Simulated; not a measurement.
All numbers below come from DFT PBE, scalar-relativistic, plane waves, PAW. All cells share a 420 eV cutoff and Γ-centred k meshes spaced at most about 0.3 Å⁻¹ (about 0.25 or finer for metals, 2π included). No spin polarisation in the final relaxations.

Each of these unrelaxed guesses is relaxed in cell and atoms within its symmetry. A guess keeps its type if space group and coordination stay and the shape of the cell changes little (axis ratios within about 15 %, angles within 6°); the volume may change.

1. BaHfH6

```cif
data_structure
_symmetry_space_group_name_H-M 'R-3m:H'
_symmetry_Int_Tables_number 166
_cell_length_a 6.8007
_cell_length_b 6.8007
_cell_length_c 6.6080
_cell_angle_alpha 90.000
_cell_angle_beta 90.000
_cell_angle_gamma 120.000
_cell_volume 264.67
loop_
_atom_site_label
_atom_site_type_symbol
_atom_site_symmetry_multiplicity
_atom_site_Wyckoff_symbol
_atom_site_fract_x
_atom_site_fract_y
_atom_site_fract_z
_atom_site_occupancy
Ba1 Ba 3 b 0.00000 0.00000 0.50000 1
Hf1 Hf 3 a 0.00000 0.00000 0.00000 1
H1 H 18 h 0.22206 0.77794 0.52344 1
```

2. Be2SnCl

```cif
data_structure
_symmetry_space_group_name_H-M 'P2/c'
_symmetry_Int_Tables_number 13
_cell_length_a 6.9536
_cell_length_b 3.1587
_cell_length_c 6.3136
_cell_angle_alpha 90.000
_cell_angle_beta 92.927
_cell_angle_gamma 90.000
_cell_volume 138.49
loop_
_atom_site_label
_atom_site_type_symbol
_atom_site_symmetry_multiplicity
_atom_site_Wyckoff_symbol
_atom_site_fract_x
_atom_site_fract_y
_atom_site_fract_z
_atom_site_occupancy
Be1 Be 4 g 0.26550 0.96051 0.95101 1
Sn1 Sn 2 f 0.50000 0.43842 0.25000 1
Cl1 Cl 2 e 0.00000 0.47613 0.25000 1
```

3. CsTaS2

```cif
data_structure
_symmetry_space_group_name_H-M 'P-3m1'
_symmetry_Int_Tables_number 164
_cell_length_a 3.3697
_cell_length_b 3.3697
_cell_length_c 7.9126
_cell_angle_alpha 90.000
_cell_angle_beta 90.000
_cell_angle_gamma 120.000
_cell_volume 77.81
loop_
_atom_site_label
_atom_site_type_symbol
_atom_site_symmetry_multiplicity
_atom_site_Wyckoff_symbol
_atom_site_fract_x
_atom_site_fract_y
_atom_site_fract_z
_atom_site_occupancy
Cs1 Cs 1 b 0.00000 0.00000 0.50000 1
Ta1 Ta 1 a 0.00000 0.00000 0.00000 1
S1 S 2 d 0.66667 0.33333 0.19465 1
```

4. LaTlO2

```cif
data_structure
_symmetry_space_group_name_H-M 'P4/mmm'
_symmetry_Int_Tables_number 123
_cell_length_a 3.9442
_cell_length_b 3.9442
_cell_length_c 5.5814
_cell_angle_alpha 90.000
_cell_angle_beta 90.000
_cell_angle_gamma 90.000
_cell_volume 86.83
loop_
_atom_site_label
_atom_site_type_symbol
_atom_site_symmetry_multiplicity
_atom_site_Wyckoff_symbol
_atom_site_fract_x
_atom_site_fract_y
_atom_site_fract_z
_atom_site_occupancy
La1 La 1 d 0.50000 0.50000 0.50000 1
Tl1 Tl 1 a 0.00000 0.00000 0.00000 1
O1 O 1 b 0.00000 0.00000 0.50000 1
O2 O 1 c 0.50000 0.50000 0.00000 1
```

Q: Which guesses survive the relaxation?

A: Guesses 1, 3 and 4 keep their type.

| guess | kept | start group | end group | V start (Å³/atom) | V end | b/a and c/a, end over start | nearest neighbours start | nearest neighbours end |
| --- | --- | --- | --- | --- | --- | --- | --- | --- |
| 1 | yes | R-3m | R-3m | 11.0 | 14.0 | 1.00, 1.05 | Ba 12, H 1, Hf 6 | Ba 12, H 1, Hf 6 |
| 2 | no | P2/c | Cmme | 17.3 | 18.6 | - | Be 3, Cl 4, Sn 2 | Be 2, Cl 2, Sn 8 |
| 3 | yes | P-3m1 | P-3m1 | 19.5 | 23.3 | 1.00, 0.97 | Cs 12, S 3, Ta 6 | Cs 12, S 3, Ta 6 |
| 4 | yes | P4/mmm | P4/mmm | 21.7 | 18.3 | 1.00, 0.94 | La 6, O 6, Tl 6 | La 6, O 6, Tl 6 |

Neighbours count within 15 % of an atom's shortest distance; end groups are read at 0.02 Å (0.05 Å in metals).

Spin–orbit coupling, which can matter for Hf, Ta and Tl, is left out. Cells relaxed within their symmetry can be saddle points; a later kick test found a lower structure for BaHfH6 R-3m and CsTaS2 P-3m1.

Run times: 4 of the runs behind this (PBE cell relaxation; inputs of 4 to 8 atoms) needed 31 s to 2.9 min of wall time each, on one thread of Arm Neoverse N1 or Intel Xeon 6975P-C (Granite Rapids). Launch command of the longest: `dft run input.yaml --threads 1 --pin off --max-ram 2048MiB --backend cpu --events-out ev --progress --plain --runs-dir out`. The hosts were shared, and the program was a development build.
